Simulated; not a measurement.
BeI2 in the CdI2-type structure, relaxed with r2SCAN+rVV10, was run in a plane-wave code under altered settings. All numbers are computed, without spin polarisation but where a row says otherwise.

```yaml
crystal:
  lattice:
    - [3.83307, 0.00000, 0.00000]
    - [-1.91654, 3.31954, 0.00000]
    - [0.00000, 0.00000, 6.65761]
  atoms:
    - { symbol: Be, position: [0.00000, 0.00000, 0.00000] }
    - { symbol: I, position: [0.33333, 0.66667, 0.22758] }
    - { symbol: I, position: [0.66667, 0.33333, 0.77242] }
```

The base run's other keys:
```yaml
kpoints:
  mp_grid: { grid: [6, 6, 2] }
hamiltonian:
  xc: hse06
scf:
  occupations: { method: fixed }
  n_extra_bands: 4
```

It takes 17 iterations with 1631 plane waves at 420 eV and 14 k points, and leaves a mean stress of -0.08 GPa. The gap over this mesh is 3.289 eV. It ran on 4 threads of Arm Neoverse V1, with other jobs on the host.

Outcomes, with energy and stress as changes against the base:
```tsv
setting	outcome	ΔF (meV/atom)	Δ mean stress (GPa)	gap on the mesh (eV)	iterations	wall time
PBE hybrid, exx coeff 0.3, unscreened	converged	–	-0.1	4.288	18	16 s
PBE hybrid, exx coeff 0.1, omega 0.3 1/Å	converged	–	+0.5	2.713	11	13 s
PBE hybrid, exx coeff 0.4, omega 0.5 1/Å	converged	–	0.0	3.059	17	16 s
PBE hybrid, exx coeff 0.1, unscreened	converged	–	+0.5	3.061	11	12 s
scf.convergence.dr2_threshold: 0.01	converged, warned	0.0	0.0	3.289	19	16 s
scf.convergence.dr2_threshold: 1.0	converged, warned	0.0	0.0	3.289	20	16 s
```
A dash marks a value that wasn't obtained or can't be compared. Stress is positive in compression. The base took 16 s. The base's mesh is coarse for a hybrid, so its own values aren't converged.

- PBE hybrid, exx coeff 0.3, unscreened. That is 30 % exact exchange, at all ranges, against HSE06's 25 % screened at 0.208 1/Å. The mean stress moves by -0.1 GPa and the gap on the mesh by +0.999 eV (to 4.288). Totals of different functionals aren't comparable.
- PBE hybrid, exx coeff 0.1, omega 0.3 1/Å. That is 10 % exact exchange, screened with ω = 0.3 1/Å, against HSE06's 25 % screened at 0.208 1/Å. The mean stress moves by +0.5 GPa and the gap on the mesh by -0.576 eV (to 2.713). Totals of different functionals aren't comparable.
- PBE hybrid, exx coeff 0.4, omega 0.5 1/Å. That is 40 % exact exchange, screened with ω = 0.5 1/Å, against HSE06's 25 % screened at 0.208 1/Å. The mean stress moves by 0.0 GPa and the gap on the mesh by -0.229 eV (to 3.059). Totals of different functionals aren't comparable.
- PBE hybrid, exx coeff 0.1, unscreened. That is 10 % exact exchange, at all ranges, against HSE06's 25 % screened at 0.208 1/Å. The mean stress moves by +0.5 GPa and the gap on the mesh by -0.228 eV (to 3.061). Totals of different functionals aren't comparable.
- scf.convergence.dr2_threshold: 0.01. It converges in 19 iterations against the base's 17. Even so loose a threshold leaves the results unchanged here, which can't be counted on. Warned: force scf threshold loose.
- scf.convergence.dr2_threshold: 1.0. It converges in 20 iterations against the base's 17. Even so loose a threshold leaves the results unchanged here, which can't be counted on. Warned: force scf threshold loose.

Within 1 meV an atom, 0.1 GPa and 0.005 eV of the base stay: scf.convergence.dr2_threshold: 0.01; scf.convergence.dr2_threshold: 1.0.

No spin-orbit coupling is included; it can move band edges with weight on the heavy atoms by tenths of an eV.

The meshes of the hybrids are coarse, so their gaps aren't converged to the digits shown.
